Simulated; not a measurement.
**Computed properties of B3Sb2N (ordering on zincblende)**

All numbers come from a PAW code. No magnetic order and no zero-point or thermal motion; the cell was built from a prototype and may be hypothetical.

B3Sb2N, ordered on the zincblende lattice (Imm2) with 6 atoms a cell, relaxed with r2SCAN. It is orthorhombic, Imm2 (No. 44); conventional cell a = 3.414 Å, b = 10.062 Å, c = 4.741 Å, 13.57 Å³ an atom. N is surrounded by 4 B at 1.54–1.93 Å; B is surrounded by 2 N at 1.93 Å and 2 Sb at 2.27 Å; Sb is surrounded by 4 B at 2.25–2.30 Å and 1 Sb at 3.28 Å; B is surrounded by 1 N at 1.54 Å and 3 Sb at 2.25–2.30 Å.

```
CELL_PARAMETERS angstrom
-1.70703 5.03093 2.37037
1.70703 -5.03093 2.37037
1.70703 5.03093 -2.37037
ATOMIC_POSITIONS crystal
N 0.97990 0.97990 0.00000
B 0.16861 0.66861 0.50000
Sb 0.33636 0.99956 0.33680
B 0.67299 0.80119 0.87181
Sb 0.66276 0.99956 0.66320
B 0.92938 0.80119 0.12819
```

Relaxed lattice by functional, symmetry kept:
```json
{"functional": "PBE", "k mesh": "8×8×8", "a (Å)": "3.418", "b (Å)": "10.100", "c (Å)": "4.756", "volume (Å³/atom)": "13.68"}
{"functional": "r2SCAN", "k mesh": "8×8×8", "a (Å)": "3.414", "b (Å)": "10.062", "c (Å)": "4.741", "volume (Å³/atom)": "13.57"}
```

Band edges at fixed r2SCAN geometry:

| level | k mesh | gap (eV) | kind | edges | least direct gap (eV) | rough cost |
| --- | --- | --- | --- | --- | --- | --- |
| PBE | 10×10×10 | none (overlap 0.53) | – | – | – | 60 core-seconds |
| PBE+SOC | 10×10×10 | none (overlap 0.48) | – | – | – | 6 core-minutes |
| r2SCAN | 10×10×10 | none (overlap 0.51) | – | – | – | 100 core-seconds |

All runs use a smearing of 0.02 eV.
Wave cutoffs: 420 eV, 500 eV (r2SCAN).
Points off the special ones are mesh points or PBE's searched band edges, reused at the other levels.
Costs come from shared machines and give only the order; PBE's includes the band path. The runs had 4 threads of Arm Neoverse V1, with other jobs on the host.

r2SCAN gives no gap: the lowest nominally empty band dips 0.51 eV below the top of the last filled one (its bottom at G₀–X (0.10 of the way from G₀), the top at S–Γ (0.70 of the way from S)), so the cell is a metal or semimetal at this level. With PBE+SOC the bands overlap by 0.48 eV (counted from 1, band 44 peaks at S–Γ (0.70 of the way from S) and band 45 bottoms out at G₀–X (0.10 of the way from G₀)): no gap.

No level opens a gap, but no hybrid is among them, and semilocal functionals can close a real gap.

Only the levels marked +SOC include spin-orbit coupling.
